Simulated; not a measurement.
A decomposition energy, worked out: Al4Ni3Pd

Theory: DFT PBE, scalar-relativistic, plane waves, PAW. Settings: cutoff 420 eV, Γ-centred meshes spaced at most about 0.3 Å⁻¹, and about 0.25 Å⁻¹ or finer for metals (2π included), Gaussian smearing. No spin polarisation.

The zero of energy is the elements' standard structures at the same level; no fitted shifts are applied.

Temperature and zero-point effects are left out. For metals, differences of a few meV/atom aren't resolved.

A trial structure of Al4Ni3Pd (reached from: Ni/Pd ordered on a cell of AlPd; relaxed: space group P4/mmm (No. 123), a = 5.889 Å, c = 2.941 Å) has a formation energy of -0.689 eV/atom. At its composition the lowest mixture among the elements and 15 reference phases computed alike (others may be missing) consists of these:

```
        phase             source  ΔE_f (eV/atom)
AlNi (P4/mmm)  Materials Project          -0.653
 AlPd (P2_13)  Materials Project          -0.901
```

Question: Write the balanced decomposition and find its energy per atom, per formula unit and per mole of formula units.

Answer: Balancing Al, Ni and Pd gives Al4Ni3Pd → 3 AlNi + AlPd. The left side holds 8 atoms, and the products take 6/8 (AlNi) and 2/8 (AlPd) of them. The mixture therefore lies at 6/8 × (-0.653) + 2/8 × (-0.901) = -0.715 eV/atom. The reaction energy is -0.715 − (-0.689) = -0.026 eV/atom. Times 8 atoms that is -0.208 eV per Al4Ni3Pd, and times 96.485 it is -20 kJ per mole of Al4Ni3Pd. Decomposition is downhill, so the trial structure is unstable against this mixture. A margin this small is within the errors of the functional.
